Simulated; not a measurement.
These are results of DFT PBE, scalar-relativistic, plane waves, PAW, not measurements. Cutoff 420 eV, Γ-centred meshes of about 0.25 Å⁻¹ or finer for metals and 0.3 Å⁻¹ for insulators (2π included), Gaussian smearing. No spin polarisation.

Structures of Zr6GeRu, relaxed with PBE:

A.

```cif
data_structure
_symmetry_space_group_name_H-M 'P4/mmm'
_symmetry_Int_Tables_number 123
_cell_length_a 3.4174
_cell_length_b 3.4174
_cell_length_c 14.0494
_cell_angle_alpha 90.000
_cell_angle_beta 90.000
_cell_angle_gamma 90.000
_cell_volume 164.08
loop_
_atom_site_label
_atom_site_type_symbol
_atom_site_symmetry_multiplicity
_atom_site_Wyckoff_symbol
_atom_site_fract_x
_atom_site_fract_y
_atom_site_fract_z
_atom_site_occupancy
Zr1 Zr 2 h 0.50000 0.50000 0.39382 1
Zr2 Zr 2 h 0.50000 0.50000 0.88839 1
Zr3 Zr 2 g 0.00000 0.00000 0.74383 1
Ge1 Ge 1 b 0.00000 0.00000 0.50000 1
Ru1 Ru 1 a 0.00000 0.00000 0.00000 1
```

B.

```cif
data_structure
_symmetry_space_group_name_H-M 'Pm-3'
_symmetry_Int_Tables_number 200
_cell_length_a 5.4453
_cell_length_b 5.4453
_cell_length_c 5.4453
_cell_angle_alpha 90.000
_cell_angle_beta 90.000
_cell_angle_gamma 90.000
_cell_volume 161.46
loop_
_atom_site_label
_atom_site_type_symbol
_atom_site_symmetry_multiplicity
_atom_site_Wyckoff_symbol
_atom_site_fract_x
_atom_site_fract_y
_atom_site_fract_z
_atom_site_occupancy
Zr1 Zr 6 f 0.00000 0.50000 0.75392 1
Ge1 Ge 1 b 0.50000 0.50000 0.50000 1
Ru1 Ru 1 a 0.00000 0.00000 0.00000 1
```

C.

```cif
data_structure
_symmetry_space_group_name_H-M 'Fm-3m'
_symmetry_Int_Tables_number 225
_cell_length_a 8.6690
_cell_length_b 8.6690
_cell_length_c 8.6690
_cell_angle_alpha 90.000
_cell_angle_beta 90.000
_cell_angle_gamma 90.000
_cell_volume 651.48
loop_
_atom_site_label
_atom_site_type_symbol
_atom_site_symmetry_multiplicity
_atom_site_Wyckoff_symbol
_atom_site_fract_x
_atom_site_fract_y
_atom_site_fract_z
_atom_site_occupancy
Zr1 Zr 24 d 0.00000 0.75000 0.75000 1
Ge1 Ge 4 a 0.00000 0.00000 0.00000 1
Ru1 Ru 4 b 0.50000 0.00000 0.00000 1
```

With PBE the energies per atom relative to A are: B +29 meV, C +81 meV.

Question: What do the differences become with r2SCAN (500 eV) at these PBE geometries?

Answer: The order stays A < B < C.

```tsv
cell	group	coarse PBE screen (meV/atom, to 10)	PBE, fine mesh (meV/atom)	r2SCAN at the PBE cell (meV/atom)	r2SCAN pressure (GPa)	gap PBE (eV)	gap r2SCAN (eV)
A	P4/mmm	0	0	0	-0.5	0.00	0.00
B	Pm-3	30	29	43	-0.4	0.00	0.00
C	Fm-3m	80	81	86	-0.6	0.00	0.00
```

Energies count from A, gaps are read on the mesh, and pressure is positive in compression.

The k mesh leaves some 4 meV/atom of noise in the energy of each metallic cell. Trial moments fell under 0.15 μB along the way in P4/mmm, Pm-3 and Fm-3m; another start might hold them. With atoms moved at random, B (by 17 meV/atom) fell into a lower structure and A came back. C had no clear such test and can be a saddle point.

Wall time of the runs, where recorded: r2SCAN single point (3 runs, 8 atoms), 22 to 61 s each on one thread; PBE single point (3 runs, 8 atoms), 24 to 52 s each on one thread; PBE cell relaxation (3 runs, 8 atoms), 47 s to 3.7 min each on one thread; PBE phonon run, 26 min on 3 threads. They ran on Intel Xeon at 2.7 GHz. Launch command of the longest: `dft run input.yaml --threads 3 --pin off --max-ram 7680MiB --backend cpu --events-out ev --progress --plain --runs-dir out`. Each time covers all that its run computed. The hosts were shared, so the times are rough. The program was a development build.
